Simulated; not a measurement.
Input and command of a plane-wave DFT calculation:

```yaml
crystal:
  lattice:
    - [4.7189802906, 0.0, 0.0]
    - [0.0, 4.7189802906, 0.0]
    - [0.0, 0.0, 4.7189802906]
  atoms:
    - { symbol: Mo, position: [0.0, 0.5, 0.25] }
    - { symbol: Mo, position: [0.0, 0.5, 0.75] }
    - { symbol: Mo, position: [0.25, 0.0, 0.5] }
    - { symbol: Mo, position: [0.75, 0.0, 0.5] }
    - { symbol: Mo, position: [0.5, 0.75, 0.0] }
    - { symbol: Mo, position: [0.5, 0.25, 0.0] }
    - { symbol: C, position: [0.0, 0.0, 0.0] }
    - { symbol: C, position: [0.5, 0.5, 0.5] }
basis:
  ecutwfc: 420
kpoints:
  mp_grid: { grid: [6, 6, 6] }
hamiltonian:
  xc: pbe
scf:
  occupations: { method: gaussian, width: 0.1 }
output:
  forces: true
  stress: true
  eigenvalues: true
```

```bash
dft run input.yaml --threads 1 --pin off --max-ram 2560MiB --backend cpu --events-out ev --progress --plain --runs-dir out
```

Processor: Arm Neoverse V2, 1 thread, on a host shared with other jobs.

Q: How long does it run, and how much memory does it take?

A: About 4.4 s on 1 thread of Arm Neoverse V2, with other jobs on the host, peak memory 0.38 GiB. It solves 56 bands at 20 k points (the mesh reduced by the symmetry that the task leaves, which can be less than the crystal's) with about 2103 plane waves, in 6 SCF iterations.
